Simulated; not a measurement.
**GdBi (NiAs-type structure)**

Level of theory: DFT, PBE, scalar-relativistic, collinear spin; plane waves to 420 eV with PAW datasets, 8×8×6 k-mesh, Gaussian smearing of 0.05 eV; PAW files: the program's generated set soft_2.

```
CELL_PARAMETERS angstrom
4.49319 0.00000 0.00000
-2.24659 3.89122 0.00000
0.00000 0.00000 7.74809
ATOMIC_POSITIONS crystal
Gd 0.00000 0.00000 0.00000
Gd 0.00000 0.00000 0.50000
Bi 0.33333 0.66667 0.25000
Bi 0.66667 0.33333 0.75000
```

This is a trial structure: such lanthanide and actinide compounds mostly take the rock-salt structure.

Magnetic state: ferromagnetic, site spin moments Gd 6.97; Bi -0.06 μB.

The run above is the reference. The same cell was run again with other input settings; several of them aren't fit for production, so the rows show the settings' effect and aren't properties of the material.

```tsv
keys changed	outcome	ΔE (meV/atom)	P (GPa)	gap on the mesh (eV)	cell moment (μB)	largest force component (eV/Å)	SCF iterations	rough core-seconds	new warnings
none (reference)	converged	0.0	0.0	metal	14.00	0.000	–	–	–
basis.ecutwfc: 420 → "40.4 Ry"; scf.occupations.width: 0.05 → 0.15	converged	-1.3	0.0	metal	14.00	0.000	11	120	–
kpoints.mp_grid.grid: [8, 8, 6] → [10, 10, 8]; basis.xc_grid: 2; scf.eigensolver.kind: "davidson"	converged	-0.3	0.0	metal	14.00	0.000	11	200	–
accuracy: "high"	converged	0.0	0.0	metal	14.00	0.000	14	120	–
scf.occupations.method: "gaussian" → "cold"; scf.occupations.width: 0.05 → 0.005	converged	0.0	0.0	metal	14.00	0.000	12	80	–
```

These changes also left energy (to 0.1 meV/atom), pressure, gap, moment and forces as in the reference: scf.occupations.width: 0.05 → null; scf.occupations.method: "gaussian" → "tetrahedron"; scf.eigensolver.kind: "davidson"; basis.precision: "f64"; scf.convergence.dr2_threshold: 1e-06.

ΔE is the energy with the smearing extrapolated to zero. It is left out where the change alters the Hamiltonian or the spin treatment. The varied runs start from atomic densities (corrected by the program's trained start where that serves), with the default search for lower states unless a row changes it, while the reference went on from a saved state, so a magnet may end in another state whatever the setting.

Task: What happens with these changes: scf.occupations.method: "gaussian" → "cold"; scf.occupations.width: 0.05 → 0.15; scf.algorithm: "direct_min"?

Result: outcome converged, ΔE (meV/atom) 0.0, P (GPa) 0.0, gap on the mesh (eV) metal, cell moment (μB) 13.99, largest force component (eV/Å) 0.000, SCF iterations 15, rough core-seconds 400.

Task: What happens with these changes: basis.ecutrho_ratio: 4 → 12; scf.eigensolver.kind: "davidson"; basis.ecutwfc: 420 → "51.4 Ry"?

Result: outcome converged, ΔE (meV/atom) -1.6, P (GPa) 0.0, gap on the mesh (eV) metal, cell moment (μB) 14.00, largest force component (eV/Å) 0.000, SCF iterations 11, rough core-seconds 160.

1 further run (cut off, refused for memory, with changed atoms or starts, or in doubt) is left out.

Of the reference: Without a U the 4f levels of Gd lie too near the Fermi level, so their share of the states there, and what hangs on it, is overstated. Scalar-relativistic only: spin–orbit splittings of the heavy atoms' levels are missing. The run wasn't fully tested for a lower electronic state. Site moments are of spin, integrated over atomic spheres.

Hardware used for the timed runs behind this: 2 threads of Arm Neoverse N1. The hosts were shared, and the program was a development build.
